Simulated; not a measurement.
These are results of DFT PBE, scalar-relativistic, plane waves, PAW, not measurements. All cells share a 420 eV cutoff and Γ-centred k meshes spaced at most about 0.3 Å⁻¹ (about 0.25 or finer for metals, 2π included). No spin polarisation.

All energies are static (0 K, no zero-point motion).

Task: Order these relaxed structures of AlAs5 by energy, lowest first, with the energy over the lowest of them.
A.

```
Al As
1.0
     3.87332    0.00000    0.00000
    -1.93666    3.35439    0.00000
     0.00000    0.00000   22.13942
Al As
2 10
Direct
  0.33333 0.66667 0.03980
  0.66667 0.33333 0.96020
  0.00000 0.00000 0.39185
  0.33333 0.66667 0.44912
  0.00000 0.00000 0.60815
  0.66667 0.33333 0.55088
  0.66667 0.33333 0.08173
  0.33333 0.66667 0.23199
  0.33333 0.66667 0.91827
  0.66667 0.33333 0.76801
  0.33333 0.66667 0.70981
  0.66667 0.33333 0.29019
```

B.

```
Al As
1.0
     3.86101    0.00000    0.00000
    -1.93051    3.34374    0.00000
     0.00000    0.00000   11.18928
Al As
1 5
Direct
  0.00000 0.00000 0.99037
  0.33333 0.66667 0.06726
  0.00000 0.00000 0.75695
  0.33333 0.66667 0.64430
  0.66667 0.33333 0.28703
  0.00000 0.00000 0.40310
```

Result: A (0 meV/atom), B (56 meV/atom). Forms: A P-3m1; B P3m1. Counting As atoms around Al (those within 1.25 times the shortest such distance or 1.15 times the sum of covalent radii; a plus sign parts nearer from farther groups): A has Al 3+1; B has Al 3+1. A and B both hold As–As nets. Both come from invented guesses.

No dispersion correction is applied, so the spacing and binding between layers, chains or molecules are poorly described (P-3m1, P3m1), and this can change margins and order among such cells. Cells relaxed within their symmetry can be saddle points. Some types were kept out of the candidates beforehand, so the set may lack a known form.
